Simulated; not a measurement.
# LaMg (CsCl type): zero-pressure volume and bulk modulus with rPW86-PBE + rVV10

An exercise on one series of results from a longer session: the logs are not shown, and one member is left open.

Program: an electronic-structure code. Level of theory: DFT rPW86-PBE + rVV10, scalar-relativistic, plane waves, PAW. These are calculated values, not measurements.

## The starting structure

The structure is cubic, space group Pm-3m (No. 221). The conventional cell has a = 3.965 Å, b = 3.965 Å, c = 3.965 Å, α = 90.00°, β = 90.00°, γ = 90.00°. La (site symmetry m-3m) has 8 Mg at 3.43 Å as nearest neighbours. Around Mg (site symmetry m-3m) lie 8 La at 3.43 Å.

Coordinates:

```cif
data_structure
_symmetry_space_group_name_H-M 'Pm-3m'
_symmetry_Int_Tables_number 221
_cell_length_a 3.9650
_cell_length_b 3.9650
_cell_length_c 3.9650
_cell_angle_alpha 90.000
_cell_angle_beta 90.000
_cell_angle_gamma 90.000
_cell_volume 62.33
loop_
_atom_site_label
_atom_site_type_symbol
_atom_site_symmetry_multiplicity
_atom_site_Wyckoff_symbol
_atom_site_fract_x
_atom_site_fract_y
_atom_site_fract_z
_atom_site_occupancy
La1 La 1 a 0.00000 0.00000 0.00000 1
Mg1 Mg 1 b 0.50000 0.50000 0.50000 1
```

This cell comes from an earlier session at PBE: 31.167 Å³/atom at 0.06 GPa, on a 8×8×8 mesh, a metal on this mesh.

Set-up of the first run:

Contents of input.yaml:

```yaml
crystal:
  lattice:
    - [3.9649987888, 0.0, 0.0]
    - [0.0, 3.9649987888, 0.0]
    - [0.0, 0.0, 3.9649987888]
  atoms:
    - { symbol: La, position: [0.0, 0.0, 0.0] }
    - { symbol: Mg, position: [0.5, 0.5, 0.5] }
basis:
  ecutwfc: 420
  ecutrho_ratio: 4
kpoints:
  mp_grid: { grid: [8, 8, 8] }
hamiltonian:
  xc: { exchange: rpw86, correlation: pbe }
  dispersion: rvv10
scf:
  occupations: { method: gaussian, width: 0.05 }
output:
  forces: true
  stress: true
  eigenvalues: true
```

Command:

```console
$ dft run input.yaml --threads 4 --pin off --max-ram 6144MiB --backend cpu --events-out ev --progress --plain --runs-dir out
```

Steps of the session up to this table: At the given cell; Stepping to 31.043 Å³/atom; Volume × 0.98 of the new zero; Volume × 1.02 of the new zero; Volume × 0.96 of the new zero; Volume × 1.04 of the new zero.

One of the session's tables, all rows but one given; the rest of the session is left out.

It belongs to the step «Energy and pressure against volume». 

| volume (Å³/atom) | energy (meV/atom) | pressure (GPa) |
| --- | --- | --- |
| 29.801 | 5.82 | 1.59 |
| 30.422 | ? | ? |
| 31.043 | 0.00 | 0.00 |
| 31.663 | 1.41 | -0.69 |
| 32.284 | 5.38 | -1.32 |

Q: Estimate the row for volume (Å³/atom) = 30.422 from the others.

Worked estimate for «energy (meV/atom)». A straight line through the neighbours (29.801, 5.82) and (31.043, 0.00) gives 5.82 + (0.00 − 5.82) × (30.422 − 29.801) / (31.043 − 29.801) = 2.91; a parabola fitted to 3 rows on both sides gives 1.47.

The run gave: energy (meV/atom): 1.38; pressure (GPa): 0.76. In «energy (meV/atom)» the line misses by +1.53 and the parabola by +0.09.

Run times: 7 of the runs behind this (inputs of 2 atoms) needed 0.74 to 1.1 s of wall time each (median 1.1 s), on 4 threads of Arm Neoverse V1. For example: PBE single point, 0.74 s. The hosts were shared, and the program was a development build.
